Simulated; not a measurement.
**From formation energies to a reaction energy: ZnCdS2**

Method: DFT PBE, scalar-relativistic, plane waves, PAW. Settings: cutoff 420 eV, Γ-centred meshes spaced at most about 0.3 Å⁻¹ (2π included), Gaussian smearing. No spin polarisation.

The zero of energy is the elements' standard structures at the same level; no fitted shifts are applied.

Temperature and zero-point effects are left out. The reference form of S is held partly by dispersion forces, which this level lacks.

A trial structure of ZnCdS2 (reached from: Zn/Cd ordered on a cell of ZnS; relaxed: space group P6_3mc (No. 186), a = 4.006 Å, c = 13.249 Å) has a formation energy of -0.708 eV/atom. At its composition the lowest mixture among the elements and 10 reference phases computed alike (others may be missing) consists of these:

| phase | source | ΔE_f (eV/atom) |
| --- | --- | --- |
| CdS (P6_3mc) | COD | -0.660 |
| ZnS (F-43m) | COD | -0.822 |

Question: Write the balanced decomposition and find its energy per atom, per formula unit and per mole of formula units.

Answer: Balancing Zn, Cd and S gives ZnCdS2 → CdS + ZnS. The left side holds 4 atoms, and the products take 2/4 (CdS) and 2/4 (ZnS) of them. The mixture therefore lies at 2/4 × (-0.660) + 2/4 × (-0.822) = -0.741 eV/atom. The reaction energy is -0.741 − (-0.708) = -0.033 eV/atom. Times 4 atoms that is -0.132 eV per ZnCdS2, and times 96.485 it is -13 kJ per mole of ZnCdS2. Decomposition is downhill, so the trial structure is unstable against this mixture.
